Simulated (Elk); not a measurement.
A metal with nuclear charge 21.16 (Sc–Ti)

In a virtual crystal each site holds one averaged atom with a fractional nuclear charge, a model of a random alloy or of doping without local disorder.

Elk 11.2.3 (with local patches), all-electron APW+lo, PBE, scalar-relativistic bands, R·Kmax = 7.5, lmax = 8, energies extrapolated to zero smearing, Fermi–Dirac smearing of 0.082 eV, spheres of 2.60 bohr, meshes bcc 15×15×15, fcc 15×15×15, hcp 14×14×8; all structures at 23.56 Å³/atom, hcp at c/a = 1.62. For eight real non-magnetic metals such differences agreed with a second LAPW code within 2 meV/atom on the same meshes, but the meshes themselves leave up to 10 meV/atom. N(EF) comes from the interpolated density of states. The volume was set, not relaxed.

Q: Which structure is lowest at this volume?

A: hcp, 46 meV/atom below fcc:

| structure | E − E(bcc, no spin) (meV/atom) | N(EF), interpolated DOS (states/eV/atom) |
| --- | --- | --- |
| bcc | 0.0 | 2.63 |
| fcc | -79.8 | 1.89 |
| hcp | -126.3 | 1.91 |

Run times: 3 timed runs behind this needed 11 to 27 s of wall time each, on one thread of Arm Neoverse V1. Launch command: `OMP_NUM_THREADS=1 elk`. The hosts were shared with other jobs.
